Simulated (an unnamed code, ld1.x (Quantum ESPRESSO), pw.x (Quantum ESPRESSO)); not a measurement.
## What a changed setting does to a pw.x run (fcc Ti)

Potential: PAW, ld1.x (Quantum ESPRESSO) 7.5, PBE; core [Ne], reference 3s2 3p6 3d2.5 4s1.5 4p0; waves: 3s (bound): rcut 1.35, rcutus 1.45 bohr; 4s (bound): rcut 1.35, rcutus 1.45 bohr; 3p (bound): rcut 2.10, rcutus 2.40 bohr; 4p (bound, empty): rcut 2.10, rcutus 2.40 bohr; 3d (bound): rcut 1.25, rcutus 1.35 bohr; 3d channel at 4.43 Ry: rcut 1.25, rcutus 1.35 bohr; local part: all-electron potential smoothed inside 2.15 bohr (lloc = -1); core correction: Bessel-smoothed model core, default radius (core density twice the valence density); augmentation: PSQ, inside the norm-conserving radii.

The reference run (k-mesh 14³, cutoffs 100/800 Ry, Fermi–Dirac 0.01 Ry, mixing_beta 0.4, conv_thr 1e-9, no spin) gives 0.52 GPa at 17.482 Å³/atom, where all-electron LAPW gives -0.10 GPa. This run, with its own iteration cap, changes conv_thr to 1.0, a wrong or extreme entry chosen on purpose.

```
&control
  calculation='scf', prefix='x', pseudo_dir='./', outdir='./tmp', tstress=.true., disk_io='none'
/
&system
  ibrav=0, nat=1, ntyp=1, ecutwfc=100, ecutrho=800, nbnd=14,
  occupations='smearing', smearing='fd', degauss=0.01
/
&electrons
  conv_thr=1, mixing_beta=0.4, electron_maxstep=70
/
ATOMIC_SPECIES
Ti 1.0 Ti.UPF
CELL_PARAMETERS angstrom
  0.00000000 2.05993590 2.05993590
  2.05993590 0.00000000 2.05993590
  2.05993590 2.05993590 0.00000000
ATOMIC_POSITIONS crystal
Ti 0.0000 0.0000 0.0000
K_POINTS automatic
14 14 14 0 0 0
```

```bash
pw.x < Ti.scf.in > Ti.scf.out
```

Task: How does the run end?

Result: It converges in 1 iterations; the free energy moves by +810.7 meV/atom and the pressure by -277.96 GPa. The result is not a property of the crystal.

```
Message from routine setup:
     using ibrav=0 with symmetry is DISCOURAGED, use correct ibrav instead
     lattice parameter (alat)  =       5.5051  a.u.
     unit-cell volume          =     117.9744 (a.u.)^3
     number of electrons       =        12.00
     number of Kohn-Sham states=           14
     kinetic-energy cutoff     =     100.0000  Ry
     charge density cutoff     =     800.0000  Ry
     scf convergence threshold =      1.0E+00
     Exchange-correlation= SLA  PW   PBX  PBC
     number of k points=   104  Fermi-Dirac smearing, width (Ry)=  0.0100
     iteration #  1     ecut=   100.00 Ry     beta= 0.40
     the Fermi energy is    13.9695 ev
!    total energy              =    -183.64059353 Ry
     estimated scf accuracy    <       0.13166989 Ry
     smearing contrib. (-TS)   =      -0.00621563 Ry
     convergence has been achieved in   1 iterations
          total   stress  (Ry/bohr**3)                   (kbar)     P=    -2774.44
     Message from routine punch:
     Nothing written, as per user request (disk_io='none')
```

The run took about 8.1 s on one core of a shared host (Neoverse-V2, 96 threads, 742 GiB, load 37).
